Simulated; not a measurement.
This SnGe5O6 structure is the end of a relaxation. The cell was found from a structure generator's guess, not taken from experiment.

These are results of DFT PBE, scalar-relativistic, plane waves, PAW, not measurements. Cutoff 420 eV, Γ-centred mesh, Gaussian smearing, no spin polarisation.

```xyz
12
Lattice="2.5918 -7.7758 0.0000 2.5918 7.7758 0.0000 0.0000 0.0000 4.6986" Properties=species:S:1:pos:R:3 pbc="T T T"
Sn    0.0000    0.0000    3.4465
Ge    2.5918    2.6211    3.7024
Ge    2.5918   -2.6211    3.7024
Ge    2.5918    0.0000    1.0115
Ge    2.5918   -5.2027    1.0554
Ge    2.5918    5.2027    1.0554
O     3.8643    1.3240    0.0042
O     1.2959    3.8879    0.0526
O     1.3192   -1.3240    0.0042
O     3.8643   -1.3240    0.0042
O     1.3192    1.3240    0.0042
O     1.2959   -3.8879    0.0526
```

Energies over the elements count from the elements' standard structures at the same level (O₂ as a molecule), with no fitted energy shifts. The references include grey tin.

(1) Find its symmetry and describe it.

(2) What is its formation energy per atom?

(3) Is it a metal?

Results:

(1) Cmm2 (No. 35). Conventional cell: a = 5.184 Å, b = 15.552 Å, c = 4.699 Å. Around Sn lie 4 O at 2.25 Å; Ge on a site of symmetry m has 4 O at 2.07–2.09 Å; Ge on a site of symmetry mm2 is surrounded by 4 O at 2.09 Å; O on a site of symmetry 1 is surrounded by 3 Ge at 2.07–2.10 Å, 1 Sn at 2.25 Å and 4 O at 2.55–2.65 Å; 2 more sites not described.

(2) −1.083 eV/atom. A negative formation energy is needed for stability but isn't enough: competing phases decide.

(3) No, the gap on the 6×6×6 mesh is 1.12 eV.

The last run used a 6×6×6 mesh for its 12-atom cell and Gaussian smearing of 0.02 eV. Weakly bound directions are ill-defined at this level, which has no dispersion term. Kohn–Sham gaps at this level usually fall short of measured ones. A structure relaxed within its symmetry needn't be a true minimum.

Wall-clock times with 12 atoms in the input, where recorded: PBE single point, 48 s; PBE cell relaxation (2 runs), 4.9 to 21 min each. They ran on one thread of Intel Xeon at 2.5 GHz (Skylake/Cascade Lake). Launch command: `dft run input.yaml --threads 1 --pin off --max-ram 2560MiB --backend cpu --events-out ev --progress --plain --runs-dir out`. Each time covers all that its run computed. The hosts were shared, and the program was a development build.
